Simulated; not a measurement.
# NaHoTe2 (NaFeO2-type structure)

The computed numbers are results of PBEsol, scalar-relativistic (collinear spin) in a plane-wave PAW code at 420 eV, 8×8×8 k-mesh, Gaussian smearing of 0.05 eV. The datasets are the program's generated set soft_2.

Space group R-3m:H (No. 166). a = 4.360 Å, b = 4.360 Å, c = 22.333 Å, α = 90.00°, β = 90.00°, γ = 120.00°
```csv
atom,site,symmetry,x,y,z
Na,3b,-3m,0.6667,0.3333,0.8333
Ho,3a,-3m,0.0000,0.0000,0.0000
Te,6c,3m,0.3333,0.6667,0.9226
```

The structure was built from a prototype; whether the compound forms in it isn't claimed.

Magnetic state: ferromagnetic, site spin moments Ho 3.71 μB.

Q: Which orbitals carry the states at the Fermi level, and how many states are there?

A: Within 0.1 eV of it: Ho 4f 92 % (shares among the projected shells). The Fermi level sits on a steep edge: the density of states is 0.5, 0.3 and 17.8 states/eV per cell at −0.1, 0 and +0.1 eV.

Density of states (tetrahedra, averaged over 0.4 eV; states/eV per cell of 4 atoms; energy in eV from the Fermi level; projections on Löwdin-orthogonalised atomic orbitals, summed over sites):

| E | total | Te 5p | Ho 4f down | Ho 4f up | Ho 5d up | Ho 5d down |
| --- | --- | --- | --- | --- | --- | --- |
| -3.65 | 10.2 | 0.4 | 0.0 | 9.5 | 0.1 | 0.0 |
| -3.25 | 2.6 | 1.4 | 0.0 | 0.3 | 0.2 | 0.2 |
| -2.85 | 4.8 | 2.6 | 0.0 | 1.3 | 0.2 | 0.2 |
| -2.45 | 9.1 | 2.3 | 0.0 | 6.1 | 0.2 | 0.2 |
| -2.05 | 2.7 | 2.0 | 0.0 | 0.1 | 0.2 | 0.2 |
| -1.65 | 4.5 | 3.4 | 0.1 | 0.0 | 0.4 | 0.3 |
| -1.25 | 7.4 | 5.5 | 0.4 | 0.0 | 0.6 | 0.6 |
| -0.85 | 6.9 | 3.1 | 3.4 | 0.0 | 0.1 | 0.1 |
| -0.45 | 6.3 | 1.9 | 4.3 | 0.0 | 0.1 | 0.1 |
| -0.05 | 4.8 | 0.5 | 4.2 | 0.0 | 0.0 | 0.0 |
| 0.35 | 5.4 | 0.5 | 4.8 | 0.0 | 0.0 | 0.1 |
| 0.75 | 0.2 | 0.1 | 0.1 | 0.0 | 0.0 | 0.0 |
| 1.15 | 0.0 | 0.0 | 0.0 | 0.0 | 0.0 | 0.0 |
| 1.55 | 0.1 | 0.0 | 0.0 | 0.0 | 0.1 | 0.0 |
| 1.95 | 1.0 | 0.1 | 0.0 | 0.0 | 0.5 | 0.2 |
| 2.35 | 1.7 | 0.2 | 0.0 | 0.0 | 0.7 | 0.6 |
| 2.75 | 2.2 | 0.2 | 0.0 | 0.0 | 0.9 | 0.8 |
| 3.15 | 2.5 | 0.2 | 0.0 | 0.0 | 0.8 | 0.9 |
| 3.55 | 2.9 | 0.2 | 0.0 | 0.0 | 0.8 | 0.8 |
| 3.95 | 4.4 | 0.4 | 0.0 | 0.0 | 1.4 | 0.9 |
| 4.35 | 4.5 | 0.4 | 0.0 | 0.0 | 1.1 | 1.3 |
| 4.75 | 3.5 | 0.4 | 0.0 | 0.0 | 0.7 | 1.0 |
| 5.15 | 4.3 | 0.6 | 0.0 | 0.0 | 0.7 | 0.8 |

Formal charges Na⁺, Ho³⁺, Te²⁻ leave Ho³⁺ with an open 4f¹⁰ shell. The run still finds no gap: within 0.1 eV of the Fermi level the projected states are 92 % Ho 4f.

Hund's first rule gives Ho³⁺ with 10 f electrons 4 unpaired spins, a spin moment of 4 μB; the run has 3.71 μB on Ho (atomic spheres) and 10.35 f electrons on orthogonalised orbitals. The moment is close to the ion's, so in this run the shell is localised and nearly fully polarised. Without spin–orbit coupling the orbital moment, which adds to the spin in such a shell (free ion: L = 6 beside 2S = 4), is missing, so this isn't the moment that neutrons would see.

Semilocal functionals without a Hubbard U often give a metal, as here, for f-electron compounds that are insulators. For elements this heavy, spin–orbit coupling would shift levels and gaps; it isn't included here. The run wasn't fully tested for a lower electronic state. Site moments are of spin, integrated over atomic spheres. No antiparallel order was tried.

The state of the open shells isn't shown to be the lowest, and forces and pressures are less sure for it.

Run time: the run behind this (4 atoms in its input, 2 SCF iterations) needed 76 s of wall time on 4 threads (processor not recorded). The program was a development build.
